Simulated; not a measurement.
Theory: DFT PBE, scalar-relativistic, plane waves, PAW. Cutoff 420 eV, Γ-centred meshes of about 0.25 Å⁻¹ or finer for metals and 0.3 Å⁻¹ for insulators (2π included), Gaussian smearing. No spin polarisation.

Temperature and zero-point effects are left out.

Two forms of HfIn₄SiO₆ were relaxed alike.

A.

```yaml
crystal:
  lattice:
    - [5.27743, 0.00000, 0.00000]
    - [-2.63872, 4.57039, 0.00000]
    - [0.00000, 0.00000, 10.55905]
  atoms:
    - { symbol: Hf, position: [0.00000, 0.00000, 0.00000] }
    - { symbol: In, position: [0.33333, 0.66667, 0.30446] }
    - { symbol: In, position: [0.33333, 0.66667, 0.69554] }
    - { symbol: In, position: [0.66667, 0.33333, 0.78919] }
    - { symbol: In, position: [0.66667, 0.33333, 0.21081] }
    - { symbol: Si, position: [0.33333, 0.66667, 0.00000] }
    - { symbol: O, position: [0.30634, 0.37162, 0.89972] }
    - { symbol: O, position: [0.62838, 0.69366, 0.10028] }
    - { symbol: O, position: [0.62838, 0.93471, 0.89972] }
    - { symbol: O, position: [0.06529, 0.37162, 0.10028] }
    - { symbol: O, position: [0.06529, 0.69366, 0.89972] }
    - { symbol: O, position: [0.30634, 0.93471, 0.10028] }
```

B.

```yaml
crystal:
  lattice:
    - [3.23032, -5.57768, 0.00000]
    - [3.23032, 5.57768, 0.00000]
    - [-1.53896, 0.00000, 6.30872]
  atoms:
    - { symbol: Hf, position: [0.10178, 0.10178, 0.00912] }
    - { symbol: In, position: [0.79222, 0.48204, 0.00818] }
    - { symbol: In, position: [0.48204, 0.79222, 0.00818] }
    - { symbol: In, position: [0.54472, 0.21983, 0.48398] }
    - { symbol: In, position: [0.21983, 0.54472, 0.48398] }
    - { symbol: Si, position: [0.85433, 0.85433, 0.44523] }
    - { symbol: O, position: [0.83500, 0.58822, 0.38104] }
    - { symbol: O, position: [0.58822, 0.83500, 0.38104] }
    - { symbol: O, position: [0.02899, 0.02899, 0.29500] }
    - { symbol: O, position: [0.97920, 0.97920, 0.69555] }
    - { symbol: O, position: [0.42852, 0.14514, 0.07435] }
    - { symbol: O, position: [0.14514, 0.42852, 0.07435] }
```

**Question.** Which is lower in energy, and by how much?

**Answer.** A is lower, by 15 meV/atom. A has space group P312 (No. 149), 21.2 Å³/atom and no gap on its mesh; B has space group Cm (No. 8), 18.9 Å³/atom and a gap of 0.56 eV. Counting O atoms around Hf, In and Si (those within 1.25 times the shortest such distance or 1.15 times the sum of covalent radii; a plus sign parts nearer from farther groups; the shortest distance is added where it is long for a bond; a slash parts the counts of unlike sites), A has Hf 6, In 3/3 from 2.6 Å, Si 6 and B has Hf 4, In 3/3+1, Si 4. Both come from trial cells of a structure search.

No dispersion correction is applied, so the spacing and binding between layers, chains or molecules are poorly described (P312), and this can change margins and order among such cells. These runs have no spin–orbit coupling, which can matter for Hf. Kohn–Sham gaps at this level usually fall short of measured ones. With atoms moved at random, A came back. B had no clear such test and can be a saddle point.

Wall times, where recorded: PBE cell relaxation (2 runs, 12 atoms), 70 s to 8.7 min each on one thread; PBE phonon run, 6.7 min on 15 threads. They ran on AMD EPYC 7R43 (Zen 3). Launch command of the longest: `dft run input.yaml --threads 1 --pin off --max-ram 2816MiB --backend cpu --events-out ev --progress --plain --runs-dir out`. This isn't a like-for-like benchmark. The hosts were shared, and the program was a development build.
